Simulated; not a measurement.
The elements of this relaxed trial crystal are hidden behind letters.

```
lattice vectors (Å)
   4.0571    0.0000    0.0000
   0.0000    4.0571    0.0000
   0.0000    0.0000   17.3245
fractional positions
X 0.0000 0.0000 0.8238
X 0.0000 0.0000 0.1762
X 0.5000 0.5000 0.3383
X 0.0000 0.0000 0.5000
X 0.5000 0.5000 0.6617
Z 0.5000 0.5000 0.0000
Q 0.5000 0.0000 0.0964
Q 0.0000 0.5000 0.2573
Q 0.5000 0.0000 0.4191
Q 0.0000 0.5000 0.5809
Q 0.5000 0.0000 0.7427
Q 0.0000 0.5000 0.9036
```

Method: DFT PBE, scalar-relativistic, plane waves, PAW. Plane waves to 420 eV, an 8×8×2 mesh through Γ for the 12-atom cell and 0.02 eV Gaussian smearing; no spin polarisation.

```
Space group                               : P-4m2 (No. 115)
Conventional cell                         : a = 4.057 Å, c = 17.324 Å
Volume per atom                           : 23.76 Å³
Density                                   : 5.10 g/cm³
Formation energy                          : −0.366 eV/atom
Gap on the 8×8×2 mesh of the 12-atom cell : 1.93 eV
```

Energies are uncorrected and count from the elements' standard states at the same level.

Task: X is an s-block element of period 2, Z is a d-block element of period 4 and Q is a p-block element of period 5. Which elements are they?

Result: X = Be, Z = Zn, Q = Te, so the formula is Be5ZnTe6. Density times volume gives a mean mass of 5.10 × 23.76/1.6605 = 73.0 u per atom, and this set has 73.0 u. Among the elements that the hints allow, noble gases aside, only these give it. Be on a site of symmetry 2mm is surrounded by 4 Te at 2.46–2.47 Å; around Zn lie 4 Te at 2.63 Å; around Te on its first site lie 2 Be at 2.46 Å and 2 Zn at 2.63 Å; 4 more sites not described.

These runs have no spin–orbit coupling, which can matter for Te. Kohn–Sham gaps at this level usually fall short of measured ones. The missing spin–orbit coupling can work the other way here. Symmetry constrained the relaxation, so the result can be a saddle point.

Wall time of the runs with 12 atoms in the input, where recorded: PBE single point, 2.8 s; PBE cell relaxation, 38 s. They ran on 4 threads of Arm Neoverse V2. Launch command: `dft run input.yaml --threads 4 --pin off --max-ram 8192MiB --backend cpu --events-out ev --progress --plain --runs-dir out`. The times give a sense of scale, and aren't a controlled comparison. The hosts were shared, so the times are rough. The program was a development build.
